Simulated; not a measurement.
# MgTe (rocksalt): G0W0 against its settings

MgTe in the rocksalt structure, relaxed with r2SCAN; one-shot G0W0 without spin-orbit coupling. These are computed values for a spin-unpolarised cell that may be hypothetical; none is a measurement.

```yaml
crystal:
  lattice:
    - [0.00000, 2.97540, 2.97540]
    - [2.97540, 0.00000, 2.97540]
    - [2.97540, 2.97540, 0.00000]
  atoms:
    - { symbol: Mg, position: [0.00000, 0.00000, 0.00000] }
    - { symbol: Te, position: [0.50000, 0.50000, 0.50000] }
```

Gaps are read over the mesh points alone. G0W0 here is at a finite number of bands, screening cutoff and k mesh, not at the basis limit.
```csv
start,potentials,frequency model,mesh,empty bands,screening cutoff (eV),Kohn-Sham gap (eV),G0W0 gap (eV),rough cost
PBE,PAW,contour deformation,4×4×4,85,80,0.42,1.08,15 core-seconds
PBE,PAW,contour deformation,4×4×4,198,140,0.42,1.21,60 core-seconds
PBE,PAW,contour deformation,4×4×4,364,210,0.42,1.27,4 core-minutes
HSE06,PAW,contour deformation,4×4×4,198,140,1.07,1.52,2.3 core-minutes
LDA,PAW,contour deformation,4×4×4,198,140,0.32,1.14,50 core-seconds
r2SCAN,PAW,contour deformation,4×4×4,198,140,0.97,1.50,70 core-seconds
PBE,PAW,Godby-Needs pole,4×4×4,198,140,0.42,1.20,60 core-seconds
PBE,PAW,contour deformation,6×6×6,85,80,0.45,1.13,70 core-seconds
PBE,norm-conserving,contour deformation,4×4×4,198,140,0.41,1.16,2.1 core-minutes
```

The quasiparticle gap on this mesh is 1.27 eV (Γ to X), against 0.42 eV from PBE: +0.85 eV. Renormalisation factors Z lie between 0.73 and 0.79.

Raising bands and cutoff together moves the gap by +0.13 eV (80 to 140 eV), then +0.06 eV (140 to 210 eV); the last step is still large, so the basis limit isn't reached. Starting from HSE06 (1.07 eV against PBE's 0.42 eV) gives 1.52 eV, +0.31 eV from G0W0@PBE at the same screening cutoff. Starting from LDA (0.32 eV against PBE's 0.42 eV) gives 1.14 eV, -0.07 eV from G0W0@PBE at the same screening cutoff. Starting from r2SCAN (0.97 eV against PBE's 0.42 eV) gives 1.50 eV, +0.29 eV from G0W0@PBE at the same screening cutoff. The Godby-Needs plasmon pole differs from contour deformation by -0.01 eV. A 6×6×6 mesh in place of 4×4×4 changes the opening over PBE by +0.01 eV (the gap on the mesh by +0.05 eV, the PBE gap by +0.03 eV). Norm-conserving potentials (wave cutoff 1143 eV against 420 eV) shift the quasiparticle gap by -0.05 eV and the PBE gap by -0.01 eV. r2SCAN runs take a wave cutoff of 500 eV.
